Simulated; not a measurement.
# CaCoO3: reading a single point

```xyz
5
Lattice="3.8503 0.0000 0.0000 0.0000 3.8503 0.0000 0.0000 0.0000 3.8503" Properties=species:S:1:pos:R:3 pbc="T T T"
Co    0.0000    0.0000    0.0000
O     1.9252    0.0000    0.0000
O     0.0000    1.9252    0.0000
O     0.0000    0.0000    1.9252
Ca    1.9252    1.9252    1.9252
```

Method: PBE, with U_eff = 1.6 eV on Co d (all-electron-ortho-atomic projectors), collinear spin; PAW, plane waves to 420 eV, 6×6×6 Γ-centred mesh, gaussian occupations (width 0.0729 eV), atoms fixed.

Magnetic state (reached from a saved solution, and it need not be the lowest): Co1 up.

**Moments.** Co1 +2.35 μB of spin moment in Bader basins; net size 3.08 μB a cell.
**Stress.** The pressure is -7.8 GPa (compression positive), so with the atoms held at these fractions the cell would first shrink.
**Charges.** Bader charges in e: Ca +1.62, Co +1.60, O -1.07. In the mean Ca gives up most and O takes most.
**Electronic structure.** It is a metal, with about 3 states/eV a cell as the mean within 0.25 eV of the Fermi level, mostly O p (49 %) and Co d (48 %).
**Contacts.** Co–O at 1.93 Å: least valence density 0.69 e/Å³ and ELF 0.19 there. Ca–O at 2.72 Å: least valence density 0.11 e/Å³ and ELF 0.05 there. Both are smooth PAW fields, read partly inside the augmentation spheres.

Origin: a known structure type with other elements, at an estimated volume, so it need not be a known compound. Caveats: another magnetic order, which this cell may not hold, can open a gap.

Timing: the run behind this (5 atoms in its input) took 2.3 min (wall time) on one thread (processor not recorded). The program was a development build.
